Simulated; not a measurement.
# Is this Zn3Cd2Se5 structure a true minimum?

It was reached by relaxing an invented guess, and it needn't be the stable form of this composition.

Theory: DFT PBE, scalar-relativistic, plane waves, PAW. Plane waves to 420 eV, a k mesh through Γ of 10×10×10 on the computed 10-atom cell and Gaussian smearing (0.02 eV); no spin polarisation.

The cell below (10 atoms, space group I-4m2 (No. 119)) is relaxed within its symmetry.

```xyz
10
Lattice="-2.0821 2.0821 14.9198 2.0821 -2.0821 14.9198 2.0821 2.0821 -14.9198" Properties=species:S:1:pos:R:3 pbc="T T T"
Zn    0.0000    0.0000   27.0629
Zn    0.0000    0.0000   14.9198
Zn    0.0000    0.0000    2.7766
Cd    0.0000    0.0000   20.7323
Cd    0.0000    0.0000    9.1073
Se    2.0821    0.0000   13.5329
Se    2.0821    0.0000    1.3869
Se    0.0000    2.0821    4.1546
Se    2.0821    0.0000    7.4599
Se    0.0000    2.0821   10.7652
```

For the test it was strained at random (σ = 1.5 % a component), the atoms were moved at random (σ = 0.10 Å), and all was relaxed again on a coarse 4×4×4 mesh (in the run’s order of axes) with 0.10 eV smearing, with no symmetry imposed.

Question: Is the structure stable against such a distortion?

Answer: It returns, within 1 meV/atom of the unmoved cell on that mesh and with the same symmetry when read at 0.1 Å (Cm at 0.01 Å, so small strains and shifts remain). So it is stable against the distortions that fit this cell and that this random move excites. Modes that don't fit the cell aren't tested.

Wall time of the runs with 10 atoms in the input, where recorded: PBE single point, 6 s; PBE cell relaxation (2 runs), 2.3 min each. They ran on 4 threads of AMD EPYC 7B13 (Zen 3). Launch command: `dft run input.yaml --threads 4 --pin off --max-ram 8192MiB --backend cpu --events-out ev --progress --plain --runs-dir out`. The times give a sense of scale, and aren't a controlled comparison. The hosts were shared, so the times are rough. The program was a development build.
